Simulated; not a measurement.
**TiS2 (1T monolayer) from LDA to hybrids**

All numbers come from a plane-wave code. Spin-unpolarised throughout. Whether this structure exists isn't addressed.

TiS2 as a 1T monolayer, relaxed with r2SCAN. The sheet's in-plane cell has a = 3.425 Å, b = 3.425 Å (γ = 120.0°), and its outermost atoms lie 2.80 Å apart along the normal. Ti is surrounded by 6 S at 2.42 Å; S is surrounded by 3 Ti at 2.42 Å.

Relaxed lattice by functional, symmetry kept:
```csv
functional,k mesh,a (Å),thickness (Å)
PBE,12×12×1,3.416,2.84
r2SCAN,12×12×1,3.425,2.80
PBEsol,12×12×1,3.353,2.85
LDA,12×12×1,3.320,2.83
HSE06,6×6×1,3.417,2.79
```

Gaps on the r2SCAN cell, each the least over its mesh and the special points:
```
 level   k mesh  gap (eV)      kind  edges  least direct gap (eV)
   LDA  12×12×1      0.03  indirect  Γ → M                   0.35
   PBE  12×12×1      0.13  indirect  Γ → M                   0.44
r2SCAN  12×12×1      0.35  indirect  Γ → M                   0.65
 HSE06    6×6×1      0.84  indirect  Γ → M                   1.20
  PBE0    6×6×1      1.49  indirect  Γ → M                   1.83
```
LDA, PBE, r2SCAN, HSE06: smearing of 0.02 eV; the others have fixed occupations.
Wave cutoffs: 420 eV, 500 eV (r2SCAN).

With HSE06 the valence top lies at Γ and the conduction bottom at M, 0.84 eV higher; the smallest vertical gap, at Γ, is 1.20 eV.

r2SCAN covers 31 % of the step from PBE to HSE06. All these functionals give a gap of the same kind, indirect.

The meshes of the hybrids are coarse, so their gaps aren't converged to the digits shown.

Timing: 10 timed runs behind this (inputs of 3 atoms) took 3.2 to 82 s of wall time each (median 10 s), on 2 threads of AMD EPYC 7R13 (Zen 3), plus one NVIDIA H100 GPU for 7 of the runs. Among them: LDA single point, 3.2 s on 2 threads; HSE06 relaxation, 82 s on one NVIDIA H100 GPU, with 2 threads. Each time covers all that its run computed. The hosts were shared, so the times are rough. The program was a development build.
